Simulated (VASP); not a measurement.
Set up this calculation in VASP 6.6.1, as the native input.

```yaml
Task: single point
Functional: r2SCAN
Potentials_or_basis: VASP PAW PBE potentials, release 64 (Al, Ga_d, N)
Cutoff: 520 eV
k_mesh: 10 × 10 × 10
Occupations: gaussian, width 0.01 eV
Spin: no spin polarisation
Dipole_correction: no
Further_INCAR_settings: ALGO = Normal; EDIFF = 1e-06; NBANDS = 21
```

AlGaN2:

```xyz
4
Lattice="1.5834 0.9142 5.1714 -1.5834 0.9142 5.1714 0.0000 -1.8284 5.1714" Properties=species:S:1:pos:R:3 pbc="T T T"
Al    1.5834    0.9142    5.1749
Ga    0.0000    0.0000    7.7544
N     0.0000    0.0000    5.7768
N     0.0000    0.0000   13.6149
```

The cell was built by a generator and needn't be a form met in nature.

The cell isn't the ideal one: hydrostatic strain +1.0%.

These files were run (other wordings do the same):

POSCAR

```
AlGaN2
1.0
    1.5834011324      0.9141770700      5.1713629619
   -1.5834011324      0.9141770700      5.1713629619
    0.0000000000     -1.8283541401      5.1713629619
Al Ga N
1 1 2
Direct
    1.0002264232      0.0002264232      0.0002264232
    0.4998317820      0.4998317820      0.4998317820
    0.3723568121      0.3723568121      0.3723568121
    0.8775849826      0.8775849826      0.8775849826
```

INCAR.step1

```
ALGO = Normal ; EDIFF = 1E-4
ENCUT = 520 ; GGA = PE
ISMEAR = 0 ; LASPH = T
LCHARG = F ; LREAL = F
LWAVE = T ; NBANDS = 21
NELM = 100 ; PREC = Accurate
SIGMA = 0.01
```

INCAR.step2

```
ALGO = Normal ; EDIFF = 1E-6
ENCUT = 520 ; ISIF = 2
ISMEAR = 0 ; ISTART = 1
LASPH = T ; LCHARG = T
LELF = T ; LMIXTAU = T
LREAL = F ; LVHAR = T
LWAVE = F ; METAGGA = R2SCAN
NBANDS = 21 ; NELM = 100
PREC = Accurate ; SIGMA = 0.01
```

KPOINTS

```
k-points
0
Gamma
  10 10 10
```

Potentials or basis: VASP PAW PBE potentials, release 64 (Al, Ga_d, N).

Launch:

```console
$ cat potpaw_PBE.64/Al/POTCAR potpaw_PBE.64/Ga_d/POTCAR potpaw_PBE.64/N/POTCAR > POTCAR
$ cp INCAR.step1 INCAR
$ mpirun -np 1 vasp_std > vasp.out
$ cp INCAR.step2 INCAR
$ mpirun -np 1 vasp_std > vasp.out
```

Results of the run:

The pressure is -5.4 GPa and the largest force is 0.080 eV/Å. The band gap on the k mesh is 3.00 eV, direct.

Caveat: the PAW data sets were made with another functional, which shifts forces and pressure a little.

It took 8.9 min on 1 thread of Intel(R) Xeon(R) Platinum 8488C (Sapphire Rapids) (shared host), peak memory 0.35 GiB.
